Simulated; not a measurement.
Theory: DFT PBE, scalar-relativistic, plane waves, PAW. All cells share a 420 eV cutoff and Γ-centred k meshes spaced at most about 0.3 Å⁻¹ (about 0.25 or finer for metals, 2π included). No spin polarisation.

All energies are static (0 K, no zero-point motion).

Question: Which of these relaxed structures of Cd3Se2 is the lowest in energy?
A.

Space group P6_3/mmc (No. 194). a = 3.985 Å, b = 3.985 Å, c = 18.309 Å, α = 90.00°, β = 90.00°, γ = 120.00°
```json
{"atom": "Cd", "site": "4f", "symmetry": "3m.", "x": "0.3333", "y": "0.6667", "z": "0.9404"}
{"atom": "Cd", "site": "2d", "symmetry": "-6m2", "x": "0.3333", "y": "0.6667", "z": "0.7500"}
{"atom": "Se", "site": "4f", "symmetry": "3m.", "x": "0.3333", "y": "0.6667", "z": "0.1522"}
```

B.

Space group P3m1 (No. 156). a = 4.251 Å, b = 4.251 Å, c = 9.526 Å, α = 90.00°, β = 90.00°, γ = 120.00°
```
atom  site  symmetry       x       y       z
  Cd    1b       3m. 0.3333  0.6667  0.3793
  Cd    1a       3m. 0.0000  0.0000  0.9876
  Cd    1c       3m. 0.6667  0.3333  0.7798
  Se    1a       3m. 0.0000  0.0000  0.2722
  Se    1b       3m. 0.3333  0.6667  0.6581
```

C.

Space group P-3m1 (No. 164). a = 4.453 Å, b = 4.453 Å, c = 9.966 Å, α = 90.00°, β = 90.00°, γ = 120.00°
```
atom  site  symmetry       x       y       z
  Cd    2d       3m. 0.6667  0.3333  0.3900
  Cd    1a      -3m. 0.0000  0.0000  0.0000
  Se    2d       3m. 0.3333  0.6667  0.3186
```

Answer: B. The next of these, C, lies 44 meV/atom higher. Counting Se atoms around Cd (those within 1.25 times the shortest such distance or 1.15 times the sum of covalent radii, 1.27 where that leaves under three; the shortest distance is added where it exceeds 1.18 times the sum of covalent radii; a slash parts the counts of unlike sites): B has Cd 1/3/4; C has Cd 4/6 from 4.1 Å; A has Cd 3/6. All come from invented guesses. The lowest form computed isn't among them: it has space group P6_3/mmc (No. 194), 26.6 Å³/atom and lies 44 meV/atom below the best shown.

No dispersion correction is applied, so the spacing and binding between layers, chains or molecules are poorly described (P-3m1), and this can change margins and order among such cells. Cells relaxed within their symmetry can be saddle points. Some candidate types were left out of the draw beforehand, so a known form may be missing.
